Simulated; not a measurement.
**Calculated with an electronic-structure code: CrBrO, settings compared**

The input file (plane waves):

```yaml
crystal:
  lattice:
    - [3.821307, 0.0, 0.0]
    - [-0.071191, -9.257321, 0.0]
    - [0.0, 0.0, 15.366087]
  atoms:
    - { symbol: Cr, position: [0.241576, 0.063772, 0.070431], spin: 2.6 }
    - { symbol: Cr, position: [0.776201, 0.818037, 0.12349], spin: 2.4 }
    - { symbol: O, position: [0.220552, 0.87818, 0.153158] }
    - { symbol: O, position: [0.753757, 0.997333, 0.058239] }
    - { symbol: Br, position: [0.244039, 0.31341, 0.010601] }
    - { symbol: Br, position: [0.749892, 0.554212, 0.181621] }
kpoints:
  mp_grid: { grid: [5, 2, 1], shift: [0.5, 0.5, 0.0] }
magnetization:
  spin_polarized: true
scf:
  occupations: { method: fermi_dirac }
hamiltonian:
  pseudopotentials: { kind: paw }
  xc: pbe
basis:
  ecutwfc: 420
output:
  forces: true
  stress: true
  eigenvalues: true
  write_density: true
  write_potential: true
  elf: true
  volumetric_format: npy
```

Launch command:

```bash
dft run input.yaml --threads 1 --pin off --max-ram 2560MiB --backend cpu --events-out ev --progress --plain --runs-dir out
```

Origin of the cell: a slab in vacuum, so it need not be a known compound.

The smearing width isn't typed, so it takes its default of 0.1 eV.

Output of this run (shortened):

```
SCF iter   1: F=—  HF=-13461.393622 eV  Δρ=4.37e-2  dr2=3.47e1  dr2_m=7.15e-1  M=6.000 μB ∫|m|=6.192 μB
SCF iter   2: F=—  HF=-13458.427937 eV  Δρ=3.24e-2  dr2=1.58e1  dr2_m=7.05e-1  M=6.001 μB ∫|m|=6.414 μB
SCF iter   3: F=—  HF=-13456.974997 eV  Δρ=1.40e-2  dr2=3.10e0  dr2_m=3.87e-1  M=6.399 μB ∫|m|=7.662 μB
SCF iter   4: F=—  HF=-13456.819526 eV  Δρ=2.63e-3  dr2=1.95e-1  dr2_m=1.33e-2  M=6.020 μB ∫|m|=7.423 μB  defer=1
SCF iter   5: F=—  HF=-13456.828011 eV  Δρ=1.37e-3  dr2=1.62e-2  dr2_m=5.06e-3  M=6.006 μB ∫|m|=7.387 μB  defer=1
[… 10 lines left out …]
SCF iter  16: F=—  HF=-13456.708175 eV  Δρ=2.04e-4  dr2=3.08e-4  dr2_m=1.18e-4  M=0.297 μB ∫|m|=7.151 μB
SCF iter  17: F=—  HF=-13456.835128 eV  Δρ=7.66e-6  dr2=3.36e-7  dr2_m=9.81e-8  M=6.006 μB ∫|m|=7.378 μB
SCF iter  18: F=—  HF=-13456.835128 eV  Δρ=5.70e-6  dr2=1.35e-7  dr2_m=6.24e-8  M=6.006 μB ∫|m|=7.378 μB
SCF iter  19: F=—  HF=-13456.835128 eV  Δρ=2.13e-6  dr2=2.56e-8  dr2_m=8.77e-9  M=6.006 μB ∫|m|=7.378 μB
SCF iter  20: F=-13456.835128 eV  HF=-13456.835128 eV  Δρ=7.28e-7  dr2=5.77e-9  dr2_m=5.02e-10  M=6.006 μB ∫|m|=7.378 μB
WARN: The output density's exchange-correlation potential varies sharply where the density is thin. Do not read a vacuum level from v_tot or v_xc, or from such a field of the output density. […]
SCF 1 converged in 20 iterations: F = -13456.835128 eV  dr2 = 5.77e-9
SCF converged after 20 iterations
Magnetization: 6.0064 μB (30.0032 up, 23.9968 down)
Absolute magnetization: 7.3765 μB (∫|ρ↑−ρ↓|, with the PAW one-centre terms)
Spin contamination: 0.3982 ħ² per cell (⟨S²⟩ above its minimum at these occupations)
Per-site moments (μB) at R_I (Å): [(2.646570, 0.811552), (2.361607, 0.759101), (-0.115611, 0.759101), (-0.121658, 0.800926), (-0.133502, 1.025948), (-0.170273, 1.073250)]
Free energy (F): -13456.835128 eV
Harris-Foulkes:  -13456.835128 eV  (|F-HF|=3.65e-9)
Internal energy: -13456.655561 eV  (E = F + TS)
E sigma→0 (E₀):  -13456.745345 eV
Entropy (-TS):   -0.179567 eV (-29.928 meV/atom)
Fermi energy:    -3.524545 eV
--- Per-component energies (eV) ---
  E_band       = -1185.533028
  E_kinetic    = 1280.317356
  E_local      = -19776.039238  (includes V_loc(G=0)·N_el)
  E_nonlocal   = 399.966400
  E_hartree    = 9110.922102
  E_xc         = -944.207828
  E_vxc        = -735.712572  (∫ρ·V_xc dr)
  E_paw        = -7202.188196  (= ΣΔE_a)
  E_vpaw       = -575.914559  (= ΣTr[D̂ρ^β])
  E_aug_tail   = 0.005535  (compensation charges beyond the density's cutoff)
  E_ewald      = 3674.568309
  E_smearing   = -0.179567  (= −TS)
  Σ components = -13456.835128   (vs F -13456.835128, Δ=0.00e0)
[… 2 lines left out …]
  atom   2  Cr    -0.262181     0.132044     1.056920
  atom   3  O      0.549860    -0.266893    -1.245199
  atom   4  O     -0.451097    -0.226788     0.529943
  atom   5  Br     0.016690     1.264538     0.502746
  atom   6  Br     0.009326    -1.498447    -0.609592
  max |Σ_I F_I| component: 3.33e-5 eV/Å
--- Stress (GPa, compression-positive) ---
       -2.811053       0.013069       0.168057
        0.013069      -2.957289      -1.152801
        0.168057      -1.152802      -0.685599
  P = ⅓ Tr σ = -2.1513 GPa (-21.513 kbar)
```

The same input was run again with these changes:

1. `scf.lower_state_search` default → "off"
2. `accuracy` default → high; `kpoints.mp_grid.grid` [5, 2, 1] → [2, 1, 1]; `scf.mixing.algorithm` default → msr1; `scf.mixing.beta` default → 0.9; `scf.mixing.ndim` default → 16
3. `kpoints.mp_grid.grid` [5, 2, 1] → [4, 2, 1]
4. `kpoints.mp_grid.grid` [5, 2, 1] → [0, 2, 1]; `scf.max_iter` default → 80

```json
{"run": "base", "end": "converged", "SCF iterations": "20", "P (GPa)": "-2.15", "max force component (eV/Å)": "1.498", "gap on mesh (eV)": "none", "moment (μB)": "6.01", "ΔE(σ→0) (meV/atom)": "0"}
{"run": "1", "end": "converged", "SCF iterations": "18", "P (GPa)": "-2.15", "max force component (eV/Å)": "1.498", "gap on mesh (eV)": "none", "moment (μB)": "6.01", "ΔE(σ→0) (meV/atom)": "0.00"}
{"run": "2", "end": "converged", "SCF iterations": "25", "P (GPa)": "-2.13", "max force component (eV/Å)": "1.500", "gap on mesh (eV)": "–", "moment (μB)": "6.00", "ΔE(σ→0) (meV/atom)": "18.65"}
{"run": "3", "end": "converged", "SCF iterations": "19", "P (GPa)": "-2.15", "max force component (eV/Å)": "1.523", "gap on mesh (eV)": "none", "moment (μB)": "6.00", "ΔE(σ→0) (meV/atom)": "2.83"}
{"run": "4", "end": "input refused", "SCF iterations": "0", "P (GPa)": "–", "max force component (eV/Å)": "–", "gap on mesh (eV)": "–", "moment (μB)": "–", "ΔE(σ→0) (meV/atom)": "–"}
```

Energies are compared only where functional, datasets, charge and starting cell are the same.

Not properties of the system: run 2 (too coarse or loose: `kpoints.mp_grid.grid` = [2, 1, 1]).

Caveats of the base run: no dipole correction across the slab; one start, so the magnetic state may not be the lowest; stress and pressure are means over slab and vacuum; the exchange-correlation potential is rough where the density is thin; the k mesh is coarse if the cell is a metal.

Time of the base run: 26 s on 1 thread of Intel(R) Xeon(R) 6975P-C (Granite Rapids) (shared host), peak memory 0.91 GiB, from the program's own first density.
